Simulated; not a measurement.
Computed with an electronic-structure code, DFT PBE, scalar-relativistic, plane waves, PAW. Settings: cutoff 420 eV, Γ-centred meshes spaced at most about 0.3 Å⁻¹, and about 0.25 Å⁻¹ or finer for metals (2π included), Gaussian smearing. No spin polarisation.

Temperature and zero-point effects are left out.

Compare these two cells of Al4NF, each relaxed at this level.

1.

```
CELL_PARAMETERS angstrom
3.69164 0.00000 0.00000
0.00000 3.69164 0.00000
0.00000 0.00000 7.89357
ATOMIC_POSITIONS crystal
Al 0.50000 0.00000 0.00000
Al 0.00000 0.50000 0.00000
Al 0.00000 0.00000 0.33292
Al 0.00000 0.00000 0.66708
N 0.00000 0.00000 0.00000
F 0.50000 0.50000 0.50000
```

2.

```
CELL_PARAMETERS angstrom
4.49589 0.00000 0.00000
0.00000 4.49589 0.00000
0.00000 0.00000 4.49589
ATOMIC_POSITIONS crystal
Al 0.23751 0.23751 0.76249
Al 0.23751 0.76249 0.23751
Al 0.76249 0.23751 0.23751
Al 0.76249 0.76249 0.76249
N 0.00000 0.00000 0.00000
F 0.50000 0.50000 0.50000
```

Question: Which is lower in energy, and by how much?

Answer: Cell 2 is lower, by 0.45 eV/atom. Cell 1 has space group P4/mmm (No. 123), 17.9 Å³/atom and no gap on its mesh; cell 2 has space group P-43m (No. 215), 15.1 Å³/atom and no gap. Counting F or N atoms around Al (for each partner element, those within 1.25 times its shortest distance or 1.15 times the sum of covalent radii, where it is the nearest in units of that sum or under 1.3; a plus sign parts groups by distance over the sum of covalent radii; the shortest distance is added where it exceeds 1.18 times the sum of covalent radii; a slash parts the counts of unlike sites), cell 1 has Al 1 from 2.6 Å/2 and cell 2 has Al 1+1. The denser one is the lower, and pressure would at first widen the difference. In cell 1, Al on a site of symmetry mmm has 2 N at 1.85 Å, 4 Al at 2.61 Å and 4 Al at 3.21 Å; N has 4 Al at 1.85 Å and 2 Al at 2.63 Å; around F lie 8 Al at 2.92 Å (long against the sum of covalent radii); 1 more site not described. In cell 2, Al is surrounded by 1 N at 1.85 Å, 1 F at 2.04 Å and 12 Al at 3.02–3.34 Å; N has 4 Al at 1.85 Å; F is surrounded by 4 Al at 2.04 Å. Both come from invented guesses.

Cells relaxed within their symmetry can be saddle points.
